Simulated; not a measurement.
# A strain series on LuAs (zincblende): uniaxial along [111], other directions held

LuAs (zincblende), relaxed with r2SCAN, then strained (uniaxial along [111], other directions held; changes of length per length, axes as in the cell below) with the atoms relaxed again within the symmetry that is left. The symmetry is F-43m (No. 216, cubic); a = 6.311 Å in the conventional setting, 31.42 Å³ an atom. Around Lu lie 4 As at 2.73 Å; around As lie 4 Lu at 2.73 Å. Note: simulated data, non-magnetic, for a generated structure that need not be the stable one.

```xyz
2
Lattice="0.0000 3.1554 3.1554 3.1554 0.0000 3.1554 3.1554 3.1554 0.0000" Properties=species:S:1:pos:R:3 pbc="T T T"
Lu    0.0000    0.0000    0.0000
As    1.5777    1.5777    1.5777
```

Gaps are the least over each mesh (PBE 8×8×8, r2SCAN 8×8×8 when unstrained) and the special points, which keep their unstrained names; stress is the change from the unstrained cell, compression positive.

```tsv
strain (%)	gap, PBE (eV)	gap, r2SCAN (eV)	edges, r2SCAN	stress along the strain, r2SCAN (GPa)	energy rise, r2SCAN (meV/atom)
-3.43	1.535	1.868	X	+2.58	8.6
0.0	1.648	1.982	X	0.00	0.0
+3.9	1.620	1.946	X	-3.05	11.9
+5.0	1.612	1.937	X	-3.90	19.5
```

Between zero and the nearest strains the slope of the r2SCAN gap against strain is +0.033 eV per percent for negative and -0.009 for positive strain; it falls either way, as happens when edge states split or other valleys take over.

Spin-orbit coupling is left out.

Wall times with 2 atoms in the input: PBE single point (4 runs), 2.1 to 4.4 s each; r2SCAN single point (4 runs), 4.6 to 9.3 s each. They ran on 4 threads of Arm Neoverse V2 (where recorded). This isn't a like-for-like benchmark. Some hosts were shared with other jobs. The program was a development build.
